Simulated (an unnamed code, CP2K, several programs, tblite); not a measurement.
Energy against volume for MgCdSe2 as one 4-atom ordering (R3m) on the zincblende lattice, at fixed shape and fractional coordinates, computed by several methods (PBE and r2SCAN, where shown, with plane waves in the unnamed code); the cell shown is that of r2SCAN. With free coordinates or axes held, a curve is too stiff, and on another method's shape its minimum isn't the method's own volume. It is trigonal, R3m (No. 160); conventional cell a = 4.275 Å, c = 20.888 Å, 27.55 Å³ an atom. Mg has 4 Se at 2.57–2.59 Å; Cd has 4 Se at 2.64–2.65 Å; Se has 3 Mg at 2.59 Å and 1 Cd at 2.65 Å; Se has 1 Mg at 2.57 Å and 3 Cd at 2.64 Å. The structure was generated, not taken from experiment, and needn't be the ground state; spin polarisation is off. Energies count from each curve's lowest point; fits are third-order Birch-Murnaghan.

```yaml
crystal:
  lattice:
    - [2.13766, 1.23418, 6.96275]
    - [-2.13766, 1.23418, 6.96275]
    - [0.00000, -2.46836, 6.96275]
  atoms:
    - { symbol: Mg, position: [0.00107, 0.00107, 0.00107] }
    - { symbol: Cd, position: [0.49910, 0.49910, 0.49910] }
    - { symbol: Se, position: [0.37203, 0.37203, 0.37203] }
    - { symbol: Se, position: [0.87781, 0.87781, 0.87781] }
```

Question: PBE, on the shape of its own relaxed cell, gives

| V (Å³/atom) | E (meV/atom) |
| --- | --- |
| 26.613 | 15.93 |
| 27.462 | 3.74 |
| 28.312 | 0.00 |
| 29.161 | 3.43 |
| 30.010 | 12.97 |

What equilibrium volume and bulk modulus follow?

Answer: V₀ = 28.31 Å³ an atom and B₀ = 45 GPa.

GFN1-xTB (tblite), on the shape of the cell shown, as a cluster of 108 atoms at the zone centre:

| V (Å³/atom) | E (meV/atom) |
| --- | --- |
| 24.248 | 67.15 |
| 25.901 | 16.15 |
| 27.554 | 0.00 |
| 29.207 | 8.81 |
| 30.861 | 35.81 |

This method gives a far smaller gap than DFT in a full basis, or none.
V₀ = 27.71 Å³ an atom and B₀ = 39 GPa.

light PBE (260 eV and a coarse mesh), on the shape of the cell shown:
```tsv
V (Å³/atom)	E (meV/atom)
25.350	56.82
26.452	20.32
27.554	11.16
28.656	0.00
29.759	21.08
30.861	32.44
```
The points scatter about the fit by more than 0.3 meV an atom, since at so low a cutoff the number of plane waves jumps with the volume, so no fit is quoted.

Question: PBE/DZVP (CP2K), on the shape of the cell shown, gives
```csv
V (Å³/atom),E (meV/atom)
24.248,146.99
25.901,56.37
27.554,11.46
29.207,0.00
30.861,10.24
```
What equilibrium volume and bulk modulus follow?

Answer: V₀ = 29.16 Å³ an atom and B₀ = 39 GPa.

Question: GFN2-xTB (tblite), on the shape of the cell shown, as a cluster of 108 atoms at the zone centre, gives
```
V (Å³/atom)  E (meV/atom)
     24.248         68.00
     25.901         19.78
     27.554          0.09
     29.207          0.00
     30.861         13.65
```
What equilibrium volume and bulk modulus follow?

Answer: V₀ = 28.36 Å³ an atom and B₀ = 27 GPa.

Spin-orbit coupling is left out.

Wall time of the runs, where recorded: PBE single point in the unnamed code (11 runs, 4 atoms), 1.1 to 5 s each on 2 threads. They ran on Arm Neoverse V2. The times give a sense of scale. The hosts were shared, so the times are rough. The unnamed code was a development build.
